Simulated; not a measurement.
Computed with DFT PBE, scalar-relativistic, plane waves, PAW. Settings: cutoff 420 eV, Γ-centred meshes spaced at most about 0.3 Å⁻¹, and about 0.25 Å⁻¹ or finer for metals (2π included), Gaussian smearing. No spin polarisation.

These are static total energies at zero pressure.

Question: Order these relaxed structures of Be2CdTe3 by energy, lowest first, with the energy over the lowest of them.
A. Space group R-3m (No. 166), trigonal, a = 9.164 Å, c = 7.187 Å. Be has 1 Be at 2.08 Å, 1 Cd at 2.55 Å and 3 Te at 2.97 Å; Cd has 2 Be at 2.55 Å and 6 Te at 2.90 Å; around Te lie 2 Cd at 2.90 Å, 2 Be at 2.97 Å and 4 Te at 3.57 Å.
B. Space group P3m1 (No. 156), trigonal, a = 4.201 Å, c = 10.539 Å. Be on its first site is surrounded by 4 Te at 2.43–2.54 Å; around Be on its second site lie 4 Te at 2.45–2.54 Å; Cd is surrounded by 4 Te at 2.77–2.82 Å; around Te on its first site lie 1 Be at 2.43 Å and 3 Cd at 2.77 Å; 2 more sites not described.
C. Space group Imm2 (No. 44), orthorhombic, a = 4.170 Å, b = 12.617 Å, c = 6.046 Å. Around Be lie 4 Te at 2.45–2.50 Å; Cd has 4 Te at 2.82–2.84 Å; Te on a site of symmetry m is surrounded by 3 Be at 2.46–2.50 Å and 1 Cd at 2.84 Å; Te on a site of symmetry mm2 has 2 Be at 2.45 Å and 2 Cd at 2.82 Å.

Answer: C (0 meV/atom), B (53 meV/atom), A (981 meV/atom). Counting Te atoms around Be and Cd (those within 1.25 times the shortest such distance or 1.15 times the sum of covalent radii, 1.27 where that leaves under three; the shortest distance is added where it exceeds 1.18 times the sum of covalent radii): C has Be 4, Cd 4; B has Be 4, Cd 4; A has Be 3 from 3.0 Å, Cd 6. All come from invented guesses. The lowest form computed isn't among them: it has Be and Cd ordered on wurtzite sites, space group Cmc2_1 (No. 36), 26.4 Å³/atom and lies 10 meV/atom below the best shown.

Spin–orbit coupling, which can matter for Te, is left out. Cells relaxed within their symmetry can be saddle points. Some candidate types were left out of the draw beforehand, so a known form may be missing.
